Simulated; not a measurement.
# Cu2SO5: one geometry, two states

Aim: solve Cu2SO5 (a cell strained and shaken away from equilibrium) from each of its saved states, at one geometry and mesh, and see which is lowest and how they differ.

Program: an electronic-structure code. Level of theory: DFT, PBE, with U_eff = 2.08 eV on Cu d, plane waves, PAW. These are calculated values, not measurements.

## Step 1: The cell

Cell: a = 5.792 Å, b = 5.801 Å, c = 7.350 Å, α = 80.02°, β = 108.01°, γ = 67.54°. Nearest neighbours (Å) of the first eight atoms: Cu1: 4 O at 1.91 to 2.09; Cu2: 4 O at 1.75 to 2.09; Cu3: 3 O at 2.02 to 2.05; Cu4: 3 O at 1.87 to 1.98; S5: 4 O at 1.43 to 1.52; S6: 3 O at 1.40 to 1.49; O7: 1 S at 1.51; O8: 1 S at 1.40.

The coordinates stand in the input below.

The states: A, Cu1 down, Cu2 up, Cu3 up, Cu4 up (collinear spin); B, Cu1 up, Cu2 up, Cu3 down, Cu4 down (collinear spin). Each run reads its own saved solution as saved_state.

## Step 2: State A: the run

input.yaml reads:

```yaml
crystal:
  lattice:
    - [4.815445, 3.217833, -0.011817]
    - [4.820853, -3.225853, 0.003893]
    - [-0.607429, -3.205284, -6.58651]
  atoms:
    - { symbol: Cu, position: [0.508333, 0.992441, 0.006211], spin: 1.0 }
    - { symbol: Cu, position: [0.027128, 0.470985, 0.003374], spin: 1.0 }
    - { symbol: Cu, position: [0.877746, 0.081759, 0.791009], spin: 1.0 }
    - { symbol: Cu, position: [0.13623, 0.923416, 0.215456], spin: 1.0 }
    - { symbol: S, position: [0.283595, 0.599433, 0.682137], spin: 0.0 }
    - { symbol: S, position: [0.72188, 0.385365, 0.302802], spin: 0.0 }
    - { symbol: O, position: [0.47451, 0.70186, 0.78576], spin: 0.0 }
    - { symbol: O, position: [0.537742, 0.286705, 0.232876], spin: 0.0 }
    - { symbol: O, position: [0.858279, 0.295362, 0.528799], spin: 0.0 }
    - { symbol: O, position: [0.169928, 0.693332, 0.465213], spin: 0.0 }
    - { symbol: O, position: [0.14706, 0.148106, 0.99627], spin: 0.0 }
    - { symbol: O, position: [0.898057, 0.838448, 0.035663], spin: 0.0 }
    - { symbol: O, position: [0.423458, 0.299539, 0.759016], spin: 0.0 }
    - { symbol: O, position: [0.937623, 0.338169, 0.241834], spin: 0.0 }
    - { symbol: O, position: [0.575933, 0.709453, 0.252137], spin: 0.0 }
    - { symbol: O, position: [0.071015, 0.66291, 0.75821], spin: 0.0 }
kpoints:
  mp_grid: { grid: [4, 4, 3], shift: [0.0, 0.0, 0.5] }
magnetization:
  spin_polarized: true
scf:
  occupations: { method: fermi_dirac }
  lower_state_search: "off"
  max_iter: 200
hamiltonian:
  pseudopotentials: { kind: paw }
  xc: pbe
  hubbard:
    projectors: all-electron-ortho-atomic
    sites: [{ species: Cu, l: d, u_eff: 2.08 }]
basis:
  ecutwfc: 420
  fft_grid_basis: typed
output:
  forces: true
  stress: true
  eigenvalues: true
  bader: true
  populations: true
  elf: true
  write_potential: true
  volumetric_format: npy
  dos:
    e_range: [-12, 8]
    de: 0.05
    projected: { site_lists: { Cu: [Cu], O: [O], S: [S] } }
checkpoint:
  read: saved_state
```

What it wrote (excerpt; [...] marks lines left out):

```text
Warning: checkpoint.read: basis.xc_grid differs: saved 1, current 2 (points along each axis for each point of the dense box; where the key is left out runs that use forces, runs that use the stress, dielectric runs by a finite field, finite-displacement phonons, runs of [...]
Warning: RAYON_NUM_THREADS=2 ignored (pool sized by the plan → 2); use --threads N
Cu: projections on atomic orbitals take those of the free atom [Ne] 3s2 3p6 3d10 4s1, of charge +0.00 (hamiltonian.pseudopotentials.projection_atoms); the dataset's partial waves leave at most 2.0e-6 of an orbital's norm unspanned inside its sphere
S: projections on atomic orbitals take those of the free atom [Ne] 3s2 3p4, of charge +0.00 (hamiltonian.pseudopotentials.projection_atoms); the dataset's partial waves leave at most 1.6e-7 of an orbital's norm unspanned inside its sphere
O: projections on atomic orbitals take those of the free atom [He] 2s2 2p4, of charge +0.00 (hamiltonian.pseudopotentials.projection_atoms); the dataset's partial waves leave at most 1.9e-8 of an orbital's norm unspanned inside its sphere
[...]
Pseudopotentials: kind: paw
Pseudopotential: Cu, paw, valence charge 19, recommended cutoff 420 eV (normal), Cu.paw
Pseudopotential: S, paw, valence charge 6, recommended cutoff 420 eV (normal), S.paw
Pseudopotential: O, paw, valence charge 6, recommended cutoff 420 eV (normal), O.paw
Functional definition: PBE
[...]
Crystal: 16 atoms, lattice volume = 204.747 Å³
[...]
--- Stress (GPa, compression-positive) ---
        3.223255       4.894922      -1.943287
        4.894917       6.380447       3.396901
       -1.943277       3.396903       2.278396
  P = ⅓ Tr σ = 3.9607 GPa (39.607 kbar)
--- Band table (eV; the first three rows and the last of 52) ---
[...]
Occupation matrices written to <dir>
--- Löwdin populations: 16 sites ---
  site symbol       q [e]    m [muB]
     0     Cu     17.8486    -0.4848
     1     Cu     17.8312     0.5687
     2     Cu     17.8814     0.5350
     3     Cu     17.8339     0.5575
     4      S      3.4756    -0.0008
     5      S      3.4832     0.0010
     6      O      6.8215     0.0094
     7      O      6.7535     0.0031
     8      O      6.7958     0.0357
     9      O      6.7628     0.0314
    10      O      6.8874     0.3046
    11      O      6.8894     0.3180
    12      O      6.8130    -0.0088
    13      O      6.7786     0.0594
    14      O      6.7977    -0.0606
    15      O      6.8082     0.0844
  spilling = 0.010394 (of n_electrons = 148.000000)
--- Bader charges: 16 sites ---
  site symbol  charge [e]  shift [e]    m [muB]
     0     Cu      1.1794     0.0046    -0.5128
     1     Cu      1.1949     0.0057     0.6238
     2     Cu      1.1252     0.0025     0.5801
     3     Cu      1.1599     0.0049     0.6100
     4      S      3.9217     0.0268     0.0018
     5      S      3.8491     0.0249     0.0022
     6      O     -1.3116     0.0073     0.0099
     7      O     -1.3901     0.0065     0.0043
     8      O     -1.2976     0.0056     0.0301
     9      O     -1.3521     0.0054     0.0275
    10      O     -0.9801     0.0088     0.2469
    11      O     -0.9836     0.0055     0.2673
    12      O     -1.2930     0.0065    -0.0061
    13      O     -1.3867     0.0049     0.0584
    14      O     -1.0828     0.0061    -0.0496
    15      O     -1.3526     0.0060     0.0797
  estimated error of the sums over rays = 4.3e-4 e
```

Wall time 96 s (2 threads of an x86-64 CPU, shared host); peak memory 1.2 GiB.

## Step 3: State A: levels and charges

States per cell by energy window, from dos.tsv and pdos.tsv (tetrahedra; eV from the Fermi level):

```
from    to  total     up   down   Cu d   O p
-8.0  -7.0  10.00   5.00   5.00   0.54  6.19
-7.0  -6.0   3.00   2.00   1.00   0.48  1.72
-6.0  -5.0   6.59   3.59   3.00   2.30  3.78
-5.0  -4.0  12.32   6.21   6.10   3.24  8.32
-4.0  -3.0  15.30   7.97   7.31   6.31  8.32
-3.0  -2.0  21.90  10.75  11.20  15.96  5.35
-2.0  -1.0  14.23   6.80   7.41   6.05  7.54
-1.0   0.0   8.67   4.69   4.00   2.22  6.20
 0.0   1.0   3.51   1.00   2.51   2.01  1.27
 1.0   2.0   0.48   0.00   0.48   0.26  0.18
 2.0   3.0   0.00   0.00   0.00   0.00  0.00
 3.0   4.0   0.11   0.07   0.04   0.00  0.01
```

Gathered by element (positive charge: electrons given up):

```
element  atoms  Bader charge (e)  Bader volume (Å³)  Löwdin charge (e)  Bader moment, size (μB)
     Cu      4    +1.13 to +1.19       10.8 to 12.6     +1.12 to +1.17             0.51 to 0.62
      S      2    +3.85 to +3.92         3.9 to 4.0              +2.52                     0.00
      O     10    -1.39 to -0.98       10.8 to 17.3     -0.89 to -0.75             0.00 to 0.27
```

The Löwdin projection spills 1.0 % of the electrons and depends on the orbitals chosen; where it disagrees with Bader's partition, neither is an observable.

Occupation eigenvalues of the Hubbard shells:

```
atom  shell  spin               eigenvalues
 Cu1      d    up  0.45 0.99 1.00 1.00 1.00
 Cu1      d  down  0.95 0.99 0.99 0.99 1.00
 Cu2      d    up  0.97 0.99 0.99 1.00 1.00
 Cu2      d  down  0.45 0.98 0.98 0.99 1.00
 Cu3      d    up  0.99 0.99 1.00 1.00 1.00
 Cu3      d  down  0.46 0.99 0.99 1.00 1.00
 Cu4      d    up  0.98 0.99 0.99 1.00 1.00
 Cu4      d  down  0.43 0.99 0.99 0.99 1.00
```

The main site moments: Cu1 down, Cu2 up, Cu3 up, Cu4 up.

## Step 4: State B: the run

input.yaml reads:

```yaml
crystal:
  lattice:
    - [4.815445, 3.217833, -0.011817]
    - [4.820853, -3.225853, 0.003893]
    - [-0.607429, -3.205284, -6.58651]
  atoms:
    - { symbol: Cu, position: [0.508333, 0.992441, 0.006211] }
    - { symbol: Cu, position: [0.027128, 0.470985, 0.003374] }
    - { symbol: Cu, position: [0.877746, 0.081759, 0.791009] }
    - { symbol: Cu, position: [0.13623, 0.923416, 0.215456] }
    - { symbol: S, position: [0.283595, 0.599433, 0.682137] }
    - { symbol: S, position: [0.72188, 0.385365, 0.302802] }
    - { symbol: O, position: [0.47451, 0.70186, 0.78576] }
    - { symbol: O, position: [0.537742, 0.286705, 0.232876] }
    - { symbol: O, position: [0.858279, 0.295362, 0.528799] }
    - { symbol: O, position: [0.169928, 0.693332, 0.465213] }
    - { symbol: O, position: [0.14706, 0.148106, 0.99627] }
    - { symbol: O, position: [0.898057, 0.838448, 0.035663] }
    - { symbol: O, position: [0.423458, 0.299539, 0.759016] }
    - { symbol: O, position: [0.937623, 0.338169, 0.241834] }
    - { symbol: O, position: [0.575933, 0.709453, 0.252137] }
    - { symbol: O, position: [0.071015, 0.66291, 0.75821] }
kpoints:
  mp_grid: { grid: [4, 4, 3], shift: [0.0, 0.0, 0.5] }
magnetization:
  spin_polarized: true
scf:
  occupations: { method: fermi_dirac }
  lower_state_search: "off"
  max_iter: 200
hamiltonian:
  pseudopotentials: { kind: paw }
  xc: pbe
  hubbard:
    projectors: all-electron-ortho-atomic
    sites: [{ species: Cu, l: d, u_eff: 2.08 }]
basis:
  ecutwfc: 420
  fft_grid_basis: typed
output:
  forces: true
  stress: true
  eigenvalues: true
  bader: true
  populations: true
  elf: true
  write_potential: true
  volumetric_format: npy
  dos:
    e_range: [-12, 8]
    de: 0.05
    projected: { site_lists: { Cu: [Cu], O: [O], S: [S] } }
checkpoint:
  read: saved_state
```

What it wrote (excerpt; [...] marks lines left out):

```text
Warning: checkpoint.read: basis.xc_grid differs: saved 1, current 2 (points along each axis for each point of the dense box; where the key is left out runs that use forces, runs that use the stress, dielectric runs by a finite field, finite-displacement phonons, runs of [...]
Warning: RAYON_NUM_THREADS=2 ignored (pool sized by the plan → 2); use --threads N
Cu: projections on atomic orbitals take those of the free atom [Ne] 3s2 3p6 3d10 4s1, of charge +0.00 (hamiltonian.pseudopotentials.projection_atoms); the dataset's partial waves leave at most 2.0e-6 of an orbital's norm unspanned inside its sphere
S: projections on atomic orbitals take those of the free atom [Ne] 3s2 3p4, of charge +0.00 (hamiltonian.pseudopotentials.projection_atoms); the dataset's partial waves leave at most 1.6e-7 of an orbital's norm unspanned inside its sphere
[...]
     7      O      6.7540     0.0045
     8      O      6.7961    -0.0064
     9      O      6.7629    -0.0136
    10      O      6.8935    -0.0120
    11      O      6.8917    -0.1500
    12      O      6.8144     0.0116
    13      O      6.7777     0.0263
    14      O      6.8017     0.0739
    15      O      6.8044     0.0298
  spilling = 0.010404 (of n_electrons = 148.000000)
--- Bader charges: 16 sites ---
  site symbol  charge [e]  shift [e]    m [muB]
     0     Cu      1.1799     0.0047     0.5609
     1     Cu      1.2039     0.0057     0.5811
     2     Cu      1.1239     0.0025    -0.5548
     3     Cu      1.1622     0.0049    -0.5793
     4      S      3.9216     0.0268     0.0017
     5      S      3.8481     0.0250     0.0014
     6      O     -1.3124     0.0073     0.0079
     7      O     -1.3904     0.0065     0.0034
     8      O     -1.2978     0.0057    -0.0027
     9      O     -1.3524     0.0054    -0.0103
    10      O     -0.9852     0.0088    -0.0201
    11      O     -0.9855     0.0055    -0.1268
    12      O     -1.2948     0.0065     0.0098
    13      O     -1.3854     0.0049     0.0239
    14      O     -1.0869     0.0061     0.0633
    15      O     -1.3487     0.0060     0.0260
  estimated error of the sums over rays = 4.0e-4 e
```

It took 1.7 min on 2 threads of an x86-64 CPU, shared host; peak memory 1.2 GiB.

## Step 5: State B: levels and charges

States per cell by energy window, from dos.tsv and pdos.tsv (tetrahedra; eV from the Fermi level):

```
from    to  total     up   down   Cu d   O p
-8.0  -7.0   9.81   4.82   4.99   0.53  6.08
-7.0  -6.0   3.81   2.19   1.61   0.74  2.18
-6.0  -5.0   6.34   2.52   3.82   2.24  3.64
-5.0  -4.0  13.08   6.54   6.55   3.54  8.77
-4.0  -3.0  15.35   7.98   7.39   6.94  7.81
-3.0  -2.0  21.78  11.29  10.52  15.71  5.45
-2.0  -1.0  13.95   6.44   7.50   5.47  7.85
-1.0   0.0   7.68   4.05   3.61   1.89  5.55
 0.0   1.0   3.74   2.00   1.74   2.16  1.33
 1.0   2.0   0.26   0.00   0.26   0.14  0.10
 2.0   3.0   0.00   0.00   0.00   0.00  0.00
 3.0   4.0   0.15   0.07   0.08   0.00  0.01
```

Gathered by element (positive charge: electrons given up):

```
element  atoms  Bader charge (e)  Bader volume (Å³)  Löwdin charge (e)  Bader moment, size (μB)
     Cu      4    +1.12 to +1.20       10.8 to 12.6     +1.12 to +1.18             0.55 to 0.58
      S      2    +3.85 to +3.92         3.9 to 4.0              +2.52                     0.00
      O     10    -1.39 to -0.99       10.8 to 17.3     -0.89 to -0.75             0.00 to 0.13
```

Löwdin charges rest on a small set of atomic orbitals that misses 1.0 % of the electrons, so they need not add up to the cell's charge and can differ from Bader's even in sign.

Eigenvalues of the corrected shells' occupation matrices:

```
atom  shell  spin               eigenvalues
 Cu1      d    up  0.97 0.99 0.99 0.99 1.00
 Cu1      d  down  0.44 0.98 0.99 1.00 1.00
 Cu2      d    up  0.97 0.98 0.99 0.99 1.00
 Cu2      d  down  0.43 0.99 0.99 1.00 1.00
 Cu3      d    up  0.46 0.99 1.00 1.00 1.00
 Cu3      d  down  0.98 0.99 0.99 0.99 1.00
 Cu4      d    up  0.43 0.99 0.99 1.00 1.00
 Cu4      d  down  0.98 0.99 0.99 0.99 1.00
```

The main site moments: Cu1 up, Cu2 up, Cu3 down, Cu4 down.

## Step 6: Results

```
state  free energy (meV/atom)  largest site moment (μB)  size of the net moment (μB/cell)  gap (eV)  pressure (GPa)  largest force (eV/Å)  SCF cycles
    A                     0.0                      0.62                              1.97      0.47             4.0                  8.26          13
    B                     0.8                      0.58                              0.01      0.21             3.9                  8.37          14
```

States A and B are level within 1 meV per atom.

Caveats: atoms or cell far from equilibrium; the gap is not wide against the smearing.
